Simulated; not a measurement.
# CaTiO3 (Perovskite): Wannier runs under varied settings

Aim: run 5 Wannier inputs for CaTiO3 (Perovskite) as typed, and read from each log whether it ends well.

Program: an electronic-structure code. Level of theory: plane waves, PAW; the settings change from run to run, as each input shows. These are calculated values, not measurements.

8 further runs of the same task are left out: 8 that didn't finish.

### Step 1. The structure to begin with

The structure is cubic, space group Pm-3m (No. 221). The conventional cell has a = 3.852 Å, b = 3.852 Å, c = 3.852 Å, α = 90.00°, β = 90.00°, γ = 90.00°. Around Ca (site symmetry m-3m) lie 12 O at 2.72 Å. Around Ti (site symmetry m-3m) lie 6 O at 1.93 Å. O (site symmetry 4/mmm) has 2 Ti at 1.93 Å and 4 Ca at 2.72 Å as nearest neighbours.

Structure file:

```cif
data_structure
_symmetry_space_group_name_H-M 'Pm-3m'
_symmetry_Int_Tables_number 221
_cell_length_a 3.8520
_cell_length_b 3.8520
_cell_length_c 3.8520
_cell_angle_alpha 90.000
_cell_angle_beta 90.000
_cell_angle_gamma 90.000
_cell_volume 57.16
loop_
_atom_site_label
_atom_site_type_symbol
_atom_site_symmetry_multiplicity
_atom_site_Wyckoff_symbol
_atom_site_fract_x
_atom_site_fract_y
_atom_site_fract_z
_atom_site_occupancy
Ca1 Ca 1 b 0.50000 0.50000 0.50000 1
Ti1 Ti 1 a 0.00000 0.00000 0.00000 1
O1 O 3 d 0.00000 0.00000 0.50000 1
```

Cell and atoms come from an earlier r2SCAN relaxation. No spin polarisation is used; should the compound be magnetic, its bands and low-energy spectrum would differ.

### Step 2. Try 1

input.yaml reads:

```yaml
crystal:
  lattice:
    - [2.7237678208, -2.7238079195, 0.0]
    - [2.7237678208, 2.7238079195, 0.0]
    - [0.0, 0.0, 3.8520214968]
  atoms:
    - { symbol: Ca, position: [0.5, 0.5, 0.0] }
    - { symbol: Ti, position: [0.0, 0.0, 0.5] }
    - { symbol: O, position: [0.0, 0.0, 0.0] }
    - { symbol: O, position: [0.0, 0.5, 0.5] }
    - { symbol: O, position: [0.5, 0.0, 0.5] }
kpoints:
  mp_grid: { grid: [6, 6, 6] }
  band_path:
    path:
      - [[0.0, 0.0, 0.0], [-4.268903144914e-17, 0.4999998377057, 2.121237551685e-33], [0.4999998377599, 0.499992476876, 3.888905205696e-33], [0.0, 0.0, 0.0], [0.4999998377599, 0.499992476876, 0.5000003244802], [-4.268903144914e-17, 0.4999998377057, 2.121237551685e-33]]
      - [[0.4999998377599, 0.499992476876, 0.5000003244802], [0.4999998377599, 0.499992476876, 3.888905205696e-33]]
    npoints: 10
hamiltonian:
  xc: pbe
scf:
  occupations: { method: fixed }
  n_extra_bands: 6
output:
  forces: false
  stress: false
  eigenvalues: true
  wannier:
    kmesh: [4, 4, 4]
    projections: [{ species: O, l: s, shell: 2 }, { species: O, l: p, shell: 2 }]
    minimise: true
    write_hr: true
    conv_tol: 1.0e-08
    max_iter: 3000
```

On the command line:

```bash
$ dft run input.yaml --threads 4 --pin off --max-ram 5529MiB --backend cpu --events-out ev --progress --plain --runs-dir out
```

Output:

```text
Error: inconsistent input (output.wannier, hamiltonian.pseudopotentials): output.wannier: this run holds the 8 operations that detection took, and crystal.lattice as typed lies near others that were not taken. On PAW files bands that the crystal's symmetry makes degenerate can then part by more than the end of the set can be checked for, and the set is refused — write the vectors of crystal.lattice to more decimals, or, with the positions in fractional coordinates, give it by lengths and angles (which lays the cell in the standard orientation, to which the deck's other Cartesian keys then refer), with the lengths that are meant to be equal typed equal, the angles likewise, and each angle that the symmetry fixes typed at its exact value (of a frozen-density pass: in the run whose state it reads); or set crystal.symmetry: { detect: false, analysis: as_solved } (a key that needs symmetry detection or time reversal refuses this as the deck is read), under which the count is checked by the level width alone
```

It took 0.07 s on 4 threads of Arm Neoverse V1, shared host; peak memory 0.094 GiB.

Refused before any calculation. The last message names the cause.

### Step 3. Try 2

input.yaml, as its differences from that of step 2:

```diff
@@ -22,3 +22,3 @@
   occupations: { method: fixed }
-  n_extra_bands: 6
+  n_extra_bands: 14
 output:
@@ -29,3 +29,3 @@
     kmesh: [4, 4, 4]
-    projections: [{ species: O, l: s, shell: 2 }, { species: O, l: p, shell: 2 }]
+    projections: [{ species: Ti, l: d, shell: 3 }, { species: O, l: p, shell: 2 }]
     minimise: true
@@ -34 +34,2 @@
     max_iter: 3000
+    disentanglement: { window: [-0.55, 20.38], frozen_window: [3.45, 12.38] }
```

On the command line:

```bash
$ dft run input.yaml --threads 4 --pin off --max-ram 5529MiB --backend cpu --events-out ev --progress --plain --runs-dir out
```

Output:

```text
Error: inconsistent input (output.wannier, hamiltonian.pseudopotentials): output.wannier: this run holds the 8 operations that detection took, and crystal.lattice as typed lies near others that were not taken. On PAW files bands that the crystal's symmetry makes degenerate can then part by more than the end of the set can be checked for, and the set is refused — write the vectors of crystal.lattice to more decimals, or, with the positions in fractional coordinates, give it by lengths and angles (which lays the cell in the standard orientation, to which the deck's other Cartesian keys then refer), with the lengths that are meant to be equal typed equal, the angles likewise, and each angle that the symmetry fixes typed at its exact value (of a frozen-density pass: in the run whose state it reads); or set crystal.symmetry: { detect: false, analysis: as_solved } (a key that needs symmetry detection or time reversal refuses this as the deck is read), under which the count is checked by the level width alone
```

It took 0.07 s on 4 threads of Arm Neoverse V1, shared host; peak memory 0.096 GiB.

Refused before any calculation. The last message names the cause.

### Step 4. Try 3

input.yaml, as its differences from that of step 3:

```diff
@@ -22,3 +22,3 @@
   occupations: { method: fixed }
-  n_extra_bands: 14
+  n_extra_bands: 6
 output:
@@ -29,3 +29,3 @@
     kmesh: [4, 4, 4]
-    projections: [{ species: Ti, l: d, shell: 3 }, { species: O, l: p, shell: 2 }]
+    projections: [{ species: Ti, l: d, shell: 3 }]
     minimise: true
@@ -34,2 +34 @@
     max_iter: 3000
-    disentanglement: { window: [-0.55, 20.38], frozen_window: [3.45, 12.38] }
```

On the command line:

```bash
$ dft run input.yaml --threads 4 --pin off --max-ram 5529MiB --backend cpu --events-out ev --progress --plain --runs-dir out
```

Output:

```text
Error: inconsistent input (output.wannier, hamiltonian.pseudopotentials): output.wannier: this run holds the 8 operations that detection took, and crystal.lattice as typed lies near others that were not taken. On PAW files bands that the crystal's symmetry makes degenerate can then part by more than the end of the set can be checked for, and the set is refused — write the vectors of crystal.lattice to more decimals, or, with the positions in fractional coordinates, give it by lengths and angles (which lays the cell in the standard orientation, to which the deck's other Cartesian keys then refer), with the lengths that are meant to be equal typed equal, the angles likewise, and each angle that the symmetry fixes typed at its exact value (of a frozen-density pass: in the run whose state it reads); or set crystal.symmetry: { detect: false, analysis: as_solved } (a key that needs symmetry detection or time reversal refuses this as the deck is read), under which the count is checked by the level width alone
```

Wall time 0.07 s (4 threads of Arm Neoverse V1, shared host); peak memory 0.096 GiB.

The program refused the input. The last message names the cause.

### Step 5. Try 4

input.yaml, as its differences from that of step 4:

```diff
@@ -22,3 +22,3 @@
   occupations: { method: fixed }
-  n_extra_bands: 6
+  n_extra_bands: 9
 output:
@@ -29,3 +29,3 @@
     kmesh: [4, 4, 4]
-    projections: [{ species: Ti, l: d, shell: 3 }]
+    projections: [{ species: O, l: p, shell: 2 }]
     minimise: true
@@ -33,2 +33,3 @@
     conv_tol: 1.0e-08
-    max_iter: 3000
+    max_iter: 1000
+    disentanglement: { window: [-12.42, 21.51], frozen_window: [6.94, 13.28] }
```

On the command line:

```bash
$ dft run input.yaml --threads 4 --pin off --max-ram 5529MiB --backend cpu --events-out ev --progress --plain --runs-dir out
```

Output:

```text
Error: inconsistent input (output.wannier, hamiltonian.pseudopotentials): output.wannier: this run holds the 8 operations that detection took, and crystal.lattice as typed lies near others that were not taken. On PAW files bands that the crystal's symmetry makes degenerate can then part by more than the end of the set can be checked for, and the set is refused — write the vectors of crystal.lattice to more decimals, or, with the positions in fractional coordinates, give it by lengths and angles (which lays the cell in the standard orientation, to which the deck's other Cartesian keys then refer), with the lengths that are meant to be equal typed equal, the angles likewise, and each angle that the symmetry fixes typed at its exact value (of a frozen-density pass: in the run whose state it reads); or set crystal.symmetry: { detect: false, analysis: as_solved } (a key that needs symmetry detection or time reversal refuses this as the deck is read), under which the count is checked by the level width alone
```

Run time: 0.07 s. Hardware: 4 threads of Arm Neoverse V1, shared host; peak memory 0.095 GiB.

Refused before any calculation. The last message names the cause.

### Step 6. Try 5

input.yaml, as its differences from that of step 5:

```diff
@@ -22,3 +22,3 @@
   occupations: { method: fixed }
-  n_extra_bands: 9
+  n_extra_bands: 14
 output:
@@ -29,3 +29,3 @@
     kmesh: [4, 4, 4]
-    projections: [{ species: O, l: p, shell: 2 }]
+    projections: [{ species: Ti, l: d, shell: 3 }, { species: O, l: p, shell: 2 }]
     minimise: true
@@ -34,2 +34,2 @@
     max_iter: 1000
-    disentanglement: { window: [-12.42, 21.51], frozen_window: [6.94, 13.28] }
+    disentanglement: { window: [-3.41, 25.18], frozen_window: [4.69, 12.12] }
```

On the command line:

```bash
$ dft run input.yaml --threads 4 --pin off --max-ram 5529MiB --backend cpu --events-out ev --progress --plain --runs-dir out
```

Output:

```text
Error: inconsistent input (output.wannier, hamiltonian.pseudopotentials): output.wannier: this run holds the 8 operations that detection took, and crystal.lattice as typed lies near others that were not taken. On PAW files bands that the crystal's symmetry makes degenerate can then part by more than the end of the set can be checked for, and the set is refused — write the vectors of crystal.lattice to more decimals, or, with the positions in fractional coordinates, give it by lengths and angles (which lays the cell in the standard orientation, to which the deck's other Cartesian keys then refer), with the lengths that are meant to be equal typed equal, the angles likewise, and each angle that the symmetry fixes typed at its exact value (of a frozen-density pass: in the run whose state it reads); or set crystal.symmetry: { detect: false, analysis: as_solved } (a key that needs symmetry detection or time reversal refuses this as the deck is read), under which the count is checked by the level width alone
```

Run time: 0.07 s. Hardware: 4 threads of Arm Neoverse V1, shared host; peak memory 0.095 GiB.

Refused before any calculation. The last message names the cause.

### Step 7. How the runs ended

| try | settings | ended | fault | time |
| --- | --- | --- | --- | --- |
| 1 | PBE, 12 functions, 4×4×4 | refused | see the message | 0.07 s |
| 2 | PBE, 14 functions, 4×4×4, window -0.55 to 20.38 eV, frozen 3.45 to 12.38 eV | refused | see the message | 0.07 s |
| 3 | PBE, 5 functions, 4×4×4 | refused | see the message | 0.07 s |
| 4 | PBE, 9 functions, 4×4×4, window -12.42 to 21.51 eV, frozen 6.94 to 13.28 eV | refused | see the message | 0.07 s |
| 5 | PBE, 14 functions, 4×4×4, window -3.41 to 25.18 eV, frozen 4.69 to 12.12 eV | refused | see the message | 0.07 s |

5 refused. No run passed without a fault or warning, so no result is quoted.
